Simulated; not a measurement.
# A series in temperature on LiAlH4

Harmonic vibrational free energy, entropy and heat capacity at constant volume, per atom, from the force constants of a q mesh, imaginary modes left out; plane waves with PAW datasets, Gamma-centred k mesh. The results are calculated, by an electronic-structure code.

The cell holds 18 atoms and has a = 5.075 Å, b = 5.075 Å, c = 11.300 Å, α = 90.00°, β = 90.00°, γ = 120.00°; their positions aren't printed.

Settings of every row: functional PBE; dispersion none; spin none; wave cutoff 420 eV; k mesh 6x6x2; occupations fixed; smearing width 0 eV; pressure 0 GPa; phonon method linear response; q mesh 2x2x1.

Limits: coarse q mesh; image ties in doubt; phonon interpolation lacks quadrupole term; the cell comes from a prototype or a list of computed structures and needn't be the stable phase.

| row | temperature (K) | phonon entropy (kB/atom) | phonon free energy (meV/atom) | phonon heat capacity (kB/atom) |
| --- | --- | --- | --- | --- |
| 1 | 200 | 1.251 | 128.1 | 1.23 |
| 2 | 300 | 1.824 | 114.7 | 1.6 |
| 3 | 400 | 2.323 | 96.8 | 1.868 |
| 4 | 500 | 2.763 | 74.9 | 2.074 |
| 5 | 600 | 3.156 | 49.3 | 2.236 |
| 6 | 700 | 3.51 | 20.6 | 2.366 |
| 7 | 800 | 3.833 | -11.1 | 2.469 |
| 8 | 900 | 4.129 | -45.4 | 2.552 |
| 9 | 1000 | ? | ? | ? |

Question: what phonon entropy should row 9 give?

Worked fit of phonon entropy. Entropy rises as the heat capacity times the change of ln T, so take t = ln(T / 300 K). The shown rows have t = -0.4055, 0, 0.2877, 0.5108, 0.6931, 0.8473, 0.9808, 1.0986. Least squares give phonon entropy = 1.8259 + 1.60368 × t + 0.45059 × t² kB/atom; a straight line predicts inner rows, each left out in turn, worse (root mean square 0.09 against 0.0021 kB/atom). The rows lie off it by 0.001, -0.002, -0.002, 0.000, 0.002, 0.002, 0.001, -0.003. The slope at t = 0, 1.6 kB/atom, estimates the heat capacity at 300 K. The withheld row has t = 1.204, so the fit gives 1.8259 + 1.60368 × (1.204) + 0.45059 × (1.204)² = 4.410 kB/atom.

The calculation gave 4.402 kB/atom. The fit lies 0.008 kB/atom (0.25 % of the column's range) above it; its largest miss of a shown row is 0.003 kB/atom. This row lies beyond the range of the fit.

The other values of row 9: phonon free energy -82.2 meV/atom; phonon heat capacity 2.619 kB/atom.

The PBE phonon run behind this took 28 min on one thread of Arm Neoverse V1, with a peak memory of 1.4 GiB. The command was `dft run input.yaml --threads 1 --pin off --max-ram 2560MiB --backend cpu --events-out ev --progress --plain --runs-dir out`. The host was shared, so the time is rough. The program was a development build.
